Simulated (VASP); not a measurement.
# CsH (I4/mmm) in VASP: settings compared

One crystal, CsH, is run at these levels: r2SCAN, PBE; tasks: single point.

All numbers are computed with VASP 6.6.1; they aren't measurements. Logs are shortened: lines on timing, memory, paths and dates and some standing lists are left out, and cuts for length are marked.

### 1 The cell of the first run

Symmetry: I4/mmm, No. 139, tetragonal system. The conventional cell has a = 4.510 Å, b = 4.510 Å, c = 6.493 Å, α = 90.00°, β = 90.00°, γ = 90.00°. Cs (site symmetry 4/mmm) has 6 H at 3.19 to 3.25 Å as nearest neighbours. H (site symmetry 4/mmm) has 6 Cs at 3.19 to 3.25 Å as nearest neighbours.

The cell was built by a generator and needn't be a form met in nature.

### 2 Single point, r2SCAN (uniaxial_z strain +1.8%)

The input, POSCAR:

```
CsH
1.0
    0.0000000000      3.1892664561      3.2463543257
    3.1892664561      0.0000000000      3.2463543257
    3.1892664561      3.1892664561      0.0000000000
Cs H
1 1
Direct
    0.0000000000      0.0000000000      0.0000000000
    0.5000000000      0.5000000000      0.5000000000
```

The input, INCAR.step1:

```
ALGO     = Normal         # electronic algorithm
EDIFF    = 1E-4           # SCF threshold, eV
ENCUT    = 520            # plane-wave cutoff, eV
GGA      = PE             # functional
ISMEAR   = 0              # smearing method
LASPH    = True           # aspherical terms in the spheres
LCHARG   = False          # write CHGCAR
LREAL    = False          # projectors in reciprocal space
LWAVE    = True           # write WAVECAR
NBANDS   = 12             # bands
NELM     = 100            # most SCF steps
PREC     = Accurate       # precision mode
SIGMA    = 0.01           # smearing width, eV
```

The input, INCAR.step2:

```
ALGO     = Normal         # electronic algorithm
EDIFF    = 1E-7           # SCF threshold, eV
ENCUT    = 520            # plane-wave cutoff, eV
ISIF     = 2              # what is computed and relaxed
ISMEAR   = 0              # smearing method
ISTART   = 1            
LASPH    = True           # aspherical terms in the spheres
LCHARG   = True           # write CHGCAR
LELF     = True           # ELF
LMIXTAU  = True         
LREAL    = False          # projectors in reciprocal space
LVHAR    = True         
LWAVE    = False          # write WAVECAR
METAGGA  = R2SCAN         # meta-GGA
NBANDS   = 12             # bands
NELM     = 100            # most SCF steps
PREC     = Accurate       # precision mode
SIGMA    = 0.01           # smearing width, eV
```

The input, KPOINTS:

```
k-points
0
Gamma
  8 8 8
```

Potentials or basis: VASP PAW PBE potentials, release 64 (Cs_sv, H).

Launch:

```
$ cat potpaw_PBE.64/Cs_sv/POTCAR potpaw_PBE.64/H/POTCAR > POTCAR
$ cp INCAR.step1 INCAR
$ mpirun -np 1 vasp_std > vasp.out
$ cp INCAR.step2 INCAR
$ mpirun -np 1 vasp_std > vasp.out
```

OUTCAR:

```text
EDIFF = 1E-7
   ENCUT = 520
   ISIF = 2
   ISMEAR = 0
   ISTART = 1
   LASPH = True
   LREAL = False
   METAGGA = R2SCAN
   NELM = 100
   PREC = Accurate

 ion  position               nearest neighbor table
   1  0.000  0.000  0.000-
   2  0.500  0.500  0.500-

  LATTYP: Found a body centered tetragonal cell.
 ALAT       =     4.5103038762
 C/A-ratio  =     1.4395279852

  Lattice vectors:

 A1 = (  -3.1892664561,   0.0000000000,   3.2463543257)
 A2 = (   3.1892664561,   0.0000000000,   3.2463543257)
 A3 = (   0.0000000000,   3.1892664561,  -3.2463543257)

Analysis of symmetry for initial positions (statically):
=====================================================================
 Subroutine PRICEL returns:
 Original cell was already a primitive cell.

 Routine SETGRP: Setting up the symmetry group for a
 body centered tetragonal supercell.

 Subroutine GETGRP returns: Found 16 space group operations
 (whereof 16 operations were pure point group operations)
 out of a pool of 16 trial point group operations.

The static configuration has the point symmetry D_4h.

Analysis of symmetry for dynamics (positions and initial velocities):
=====================================================================
 Subroutine PRICEL returns:
 Original cell was already a primitive cell.

 Routine SETGRP: Setting up the symmetry group for a
 body centered tetragonal supercell.

 Subroutine GETGRP returns: Found 16 space group operations
 (whereof 16 operations were pure point group operations)
 out of a pool of 16 trial point group operations.

The dynamic configuration has the point symmetry D_4h.

 Subroutine INISYM returns: Found 16 space group operations
 (whereof 16 operations are pure point group operations),
 and found     1 'primitive' translations

----------------------------------------------------------------------------------------

                                     Primitive cell

  volume of cell :      66.0401

  direct lattice vectors                    reciprocal lattice vectors
     0.000000000  3.189266456  3.246354326    -0.156775863  0.156775863  0.154018924
     3.189266456  0.000000000  3.246354326     0.156775863 -0.156775863  0.154018924
     3.189266456  3.189266456  0.000000000     0.156775863  0.156775863 -0.154018924

  length of vectors
     4.550850133  4.550850133  4.510303876     0.269961425  0.269961425  0.269961425

  position of ions in fractional coordinates (direct lattice)
     0.000000000  0.000000000  0.000000000
     0.500000000  0.500000000  0.500000000

  ion indices of the primitive-cell ions
   primitive index   ion index
                 1           1
                 2           2

----------------------------------------------------------------------------------------

 KPOINTS: k-points

Automatic generation of k-mesh.
 Grid dimensions read from file:
 generate k-points for:    8    8    8

 Generating k-lattice:

  Cartesian coordinates                     Fractional coordinates (reciprocal lattice)
    -0.019596983  0.019596983  0.019252365     0.125000000 -0.000000000  0.000000000
     0.019596983 -0.019596983  0.019252365    -0.000000000  0.125000000  0.000000000
     0.019596983  0.019596983 -0.019252365     0.000000000  0.000000000  0.125000000

  Length of vectors
     0.033745178  0.033745178  0.033745178

  Shift w.r.t. Gamma in fractional coordinates (k-lattice)
     0.000000000  0.000000000  0.000000000

 Subroutine IBZKPT returns following result:
 ===========================================

 Found     59 irreducible k-points:

 Following reciprocal coordinates:
            Coordinates               Weight
  0.000000  0.000000  0.000000      1.000000
  0.125000  0.000000  0.000000      8.000000
  0.250000  0.000000  0.000000      8.000000
  0.375000 -0.000000  0.000000      8.000000
  0.500000  0.000000  0.000000      4.000000
  0.125000  0.125000  0.000000      2.000000
[... 16 lines left out ...]
  0.250000  0.000000  0.125000     16.000000
  0.375000 -0.000000  0.125000     16.000000
 [... further k-points ...]
   k-points           NKPTS =     59   k-points in BZ     NKDIM =     59   number of bands    NBANDS=     12
   number of dos      NEDOS =    301   number of ions     NIONS =      2
   total plane-waves  NPLWV =  46656
   dimension x,y,z NGX =    36 NGY =   36 NGZ =   36
   dimension x,y,z NGXF=    72 NGYF=   72 NGZF=   72
   ions per type =               1   1
   NGX,Y,Z   is equivalent  to a cutoff of  13.15, 13.15, 13.27 a.u.
   NGXF,Y,Z  is equivalent  to a cutoff of  26.30, 26.30, 26.54 a.u.
 SYSTEM =  unknown system
   PREC   = accura    normal or accurate (medium, high low for compatibility)
   ISTART =      1    job   : 0-new  1-cont  2-samecut
   ICHARG =      0    charge: 1-file 2-atom 10-const
   ISPIN  =      1    spin polarized calculation?
   LNONCOLLINEAR =      F non collinear calculations
   LSORBIT =      F    spin-orbit coupling
   LASPH  =      T    aspherical Exc in radial PAW
   ENCUT  =  520.0 eV  38.22 Ry    6.18 a.u.   8.46  8.46  8.39*2*pi/ulx,y,z
   NELM   =    100;   NELMIN=  2; NELMDL=  0     # of ELM steps
   EDIFF  = 0.1E-06   stopping-criterion for ELM
   LREAL  =      F    real-space projection
   EDIFFG = 0.1E-05   stopping-criterion for IOM
   NSW    =      0    number of steps for IOM
   IBRION =     -1    ionic relax: 0-MD 1-quasi-New 2-CG
   NFREE  =      0    steps in history (QN), initial steepest desc. (CG)
   ISIF   =      2    stress and relaxation
   ISYM   =      2    0-nonsym 1-usesym 2-fastsym
   POTIM  = 0.5000    time-step for ionic-motion
   TEBEG  =    0.0;   TEEND  =   0.0 temperature during run
   PSTRESS=    0.0 pullay stress
   NELECT =      10.0000    total number of electrons
   NUPDOWN=      -1.0000    fix difference up-down
   EMIN   =  10.00;   EMAX   =-10.00  energy-range for DOS
   EFERMI =   0.00;   METHOD = LEGACY
   ISMEAR =     0;   SIGMA  =   0.01  broadening in eV -4-tet -1-fermi 0-gaus
   EFERMI_NEDOS =   21; number of points for ismear=-14 and -15
   IALGO  =     38    algorithm
   IMIX   =      4    mixing-type and parameters
     AMIX     =   0.40;   BMIX     =  1.00
     AMIX_MAG =   1.60;   BMIX_MAG =  1.00
  volume/ion in A,a.u.               =      33.02       222.83
  Fermi-wavevector in a.u.,A,eV,Ry     =   0.872581  1.648939 10.359439  0.761397
  Thomas-Fermi vector in A             =   1.991850
   LORBIT       =      0    0 simple, 1 ext, 2 COOP (PROOUT), +10 PAW based schemes
   METAGGA = R2SCAN    functional components
   LHFCALC =     F    Hartree Fock is set to
   AEXX    =    0.0000 exact exchange contribution
   IVDW    =     0    specifies the selected vdW correction
   LEPSILON=     F    determine dielectric tensor
   LRPA    =     F    only Hartree local field effects (RPA)
 non-spin polarized calculation
 Gauss-broadening in eV      SIGMA  =   0.01
  energy-cutoff  :      520.00
  volume of cell :       66.04
 maximum number of plane-waves:      1809
 NGX is ok and might be reduce to    36
   NGX = 17   NGY = 17   NGZ = 17

 number of electron      10.0000000 magnetization

 Free energy of the ion-electron system (eV)
  ---------------------------------------------------
  ext. energy  EPLUGINS =         0.00000000
  ---------------------------------------------------
  free energy    TOTEN  =       -28.98774533 eV

  energy without entropy =      -28.98774533  energy(sigma->0) =      -28.98774533

 E-fermi :  -0.0759     XC(G=0):  -7.4821

 val. band max:       -0.2002282478   @ k =   0.5000   0.0000   0.0000
 cond. band min:       2.4825765268   @ k =   0.5000   0.0000   0.0000
 fundamental gap:      2.6828047746
 Fermi energy:        -0.0758878241

 k-point     1 :       0.0000    0.0000    0.0000
  band No.  band energies     occupation
      1     -22.2676      2.00000
      2      -8.3857      2.00000
      3      -8.3649      2.00000
      4      -8.3649      2.00000
      5      -1.8125      2.00000
      6       5.4355      0.00000
      7       5.5183      0.00000
      8       5.5183      0.00000
      9       6.0394      0.00000
     10       7.2921      0.00000
     11       7.4647      0.00000
     12       9.0087      0.00000

 k-point     2 :       0.1250    0.0000    0.0000
  band No.  band energies     occupation
      1     -22.2567      2.00000
      2      -8.5035      2.00000
      3      -8.3927      2.00000
      4      -8.3767      2.00000
      5      -1.5883      2.00000
      6       4.9408      0.00000
      7       5.5694      0.00000
      8       5.6383      0.00000
      9       5.9115      0.00000
     10       6.9728      0.00000
     11       7.1043      0.00000
     12       9.7036      0.00000

 k-point     3 :       0.2500    0.0000    0.0000
  band No.  band energies     occupation
      1     -22.2303      2.00000
      2      -8.7954      2.00000
      3      -8.4275      2.00000
      4      -8.4048      2.00000
      5      -1.0484      2.00000
      6       3.8157      0.00000
      7       5.4830      0.00000
      8       5.6036      0.00000
      9       6.1417      0.00000
     10       7.0654      0.00000
     11       7.0947      0.00000
     12      11.2169      0.00000

 k-point     4 :       0.3750   -0.0000    0.0000
  band No.  band energies     occupation
      1     -22.2036      2.00000
      2      -9.0607      2.00000
      3      -8.4612      2.00000
      4      -8.4324      2.00000
      5      -0.4730      2.00000
      6       2.8750      0.00000
      7       5.1430      0.00000
      8       5.2710      0.00000
      9       6.8554      0.00000
     10       7.9232      0.00000
     11       7.9690      0.00000
     12      11.2416      0.00000

 k-point     5 :       0.5000    0.0000    0.0000
  band No.  band energies     occupation
      1     -22.1925      2.00000
      2      -9.1642      2.00000
      3      -8.4749      2.00000
      4      -8.4438      2.00000
      5      -0.2002      2.00000
      6       2.4826      0.00000
      7       4.9982      0.00000
      8       5.1243      0.00000
      9       7.5181      0.00000
     10       8.5657      0.00000
     11       8.6612      0.00000
     12      10.0879      0.00000
[... 228 lines left out ...]
      1     -22.1722      2.00000
      2      -9.0545      2.00000
      3      -8.6076      2.00000
      4      -8.6076      2.00000
      5      -1.2976      2.00000
      6       3.3725      0.00000
      7       5.6900      0.00000
      8       8.3593      0.00000
      9       8.7707      0.00000
     10       8.7707      0.00000
     11       8.8109      0.00000
     12       9.0907      0.00000

 k-point    22 :       0.1250    0.0000    0.1250
  band No.  band energies     occupation
      1     -22.2529      2.00000
      2      -8.4959      2.00000
      3      -8.4233      2.00000
      4      -8.4065      2.00000
      5      -1.5288      2.00000
      6       4.9628      0.00000
      7       5.4384      0.00000
      8       5.6583      0.00000
      9       5.7066      0.00000
     10       6.8921      0.00000
     11       7.5175      0.00000
     12       9.9893      0.00000

 k-point    23 :       0.2500    0.0000    0.1250
  band No.  band energies     occupation
      1     -22.2315      2.00000
      2      -8.7145      2.00000
      3      -8.4590      2.00000
      4      -8.4356      2.00000
      5      -1.1570      2.00000
      6       4.2454      0.00000
      7       4.8486      0.00000
      8       5.8028      0.00000
      9       6.3553      0.00000
     10       6.8383      0.00000
     11       7.6247      0.00000
     12      10.8947      0.00000

 k-point    24 :       0.3750   -0.0000    0.1250
  band No.  band energies     occupation
      1     -22.2049      2.00000
      2      -8.9699      2.00000
      3      -8.4942      2.00000
      4      -8.4732      2.00000
      5      -0.6919      2.00000
      6       3.3314      0.00000
      7       4.8618      0.00000
      8       5.5609      0.00000
      9       6.7004      0.00000
     10       7.6439      0.00000
     11       8.2702      0.00000
     12      11.4285      0.00000

 [... further k-points ...]

------------------------ aborting loop because EDIFF is reached ----------------------------------------

  FORCE on cell =-STRESS in cart. coord.  units (eV):
  Direction    XX          YY          ZZ          XY          YZ          ZX
  --------------------------------------------------------------------------------------
  -------------------------------------------------------------------------------------
  Total       -0.0045003     -0.0045003     -0.1550590      0.0000000      0.0000000      0.0000000
  in kB       -0.1091792     -0.1091792     -3.7618384      0.0000000      0.0000000      0.0000000
  external PRESSURE =      -1.3267323 kB  Pullay stress =       0.0000000 kB

 VOLUME and BASIS-vectors are now :
 -----------------------------------------------------------------------------
  energy-cutoff  :      520.00
  volume of cell :       66.04
      direct lattice vectors                 reciprocal lattice vectors
     0.000000000  3.189266456  3.246354326    -0.156775863  0.156775863  0.154018924
     3.189266456  0.000000000  3.246354326     0.156775863 -0.156775863  0.154018924
     3.189266456  3.189266456  0.000000000     0.156775863  0.156775863 -0.154018924

 POSITION                                       TOTAL-FORCE (eV/Angst)
 -----------------------------------------------------------------------------------
      0.00000      0.00000      0.00000         0.000000     -0.000000      0.000000
      3.18927      3.18927      3.24635        -0.000000      0.000000     -0.000000
 -----------------------------------------------------------------------------------
    total drift:                               -0.000000      0.000000      0.000000

  FREE ENERGIE OF THE ION-ELECTRON SYSTEM (eV)
  ---------------------------------------------------
  free  energy   TOTEN  =       -28.9877453263 eV

  energy  without entropy=      -28.9877453263  energy(sigma->0) =      -28.98774533
```

Wall time 2.5 min (1 thread of Intel Xeon Platinum 8259CL at 2.50GHz (Skylake/Cascade Lake), shared host); peak memory 0.23 GiB.

What came out:

* Free energy: -28.9877 eV
* Pressure: -0.1 GPa
* Band gap on the k mesh: 2.68 eV, direct

Stress tensor (GPa, compression positive):
```
-0.01  0.00  0.00
 0.00 -0.01  0.00
 0.00  0.00 -0.38
```

Caveat: the PAW data sets were made with another functional, which shifts forces and pressure a little; spin-orbit coupling is left out, which moves the levels of the heavy elements.

(Continued in part 2 of 2.)
